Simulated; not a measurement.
A trial cell of AlGaAs2, before relaxation:

```yaml
crystal:
  lattice:
    - [3.86906, 0.00000, 0.00000]
    - [0.00000, 3.86906, 0.00000]
    - [0.00000, 0.00000, 5.47168]
  atoms:
    - { symbol: Al, position: [0.50000, 0.50000, 0.50000] }
    - { symbol: Ga, position: [0.00000, 0.00000, 0.00000] }
    - { symbol: As, position: [0.50000, 0.00000, 0.25000] }
    - { symbol: As, position: [0.00000, 0.50000, 0.75000] }
```

Theory: DFT PBE, scalar-relativistic, plane waves, PAW. Cutoff 420 eV, Gaussian smearing, Γ-centred meshes. Cell and atoms relax first on a coarse mesh and then on a converged one. In between, the cell is made exact in the group found at 0.06 Å. The steps can't lower the symmetry of their start. No spin polarisation.

A guess keeps its type if space group and coordination stay and the shape of the cell changes little (axis ratios within about 15 %, angles within 6°); the volume may change.

**Question.** Does it keep its structure type, or change into something else?

**Answer.** It keeps its type. The symmetry stays P-4m2 (No. 115). The volume per atom grows by 15.3 %, from 20.5 to 23.6 Å³. The shortest distance goes from 2.37 Å (Al–As and Ga–As) to 2.48 Å (Al–As). The ratio c/a of the conventional cell changes by a factor of 1.00. Counting neighbours within 15 % of an atom's shortest distance, the start has Al 4, As 4, Ga 4 and the end Al 4, As 4, Ga 4.

The zero of energy is the elements' standard structures at the same level; no fitted shifts are applied.

**Question.** At what energy does it end?

**Answer.** −0.416 eV/atom. Whether it is stable depends on the other phases of the system, which aren't compared here.

The last run used an 8×8×6 mesh (in the run's order of axes) for its 4-atom cell and Gaussian smearing of 0.02 eV. The reference form of As is held partly by dispersion forces, which this level lacks. A later test with randomly moved atoms came back to the same energy, though modes that don't fit the test's cell weren't probed.

Wall times with 4 atoms in the input, where recorded: PBE single point, 3.3 s; PBE cell relaxation (2 runs), 21 to 45 s each. They ran on one thread of Intel Xeon at 2.7 GHz. Launch command: `dft run input.yaml --threads 1 --pin off --max-ram 2560MiB --backend cpu --events-out ev --progress --plain --runs-dir out`. The times give a sense of scale, and aren't a controlled comparison. The hosts were shared with other jobs. The program was a development build.
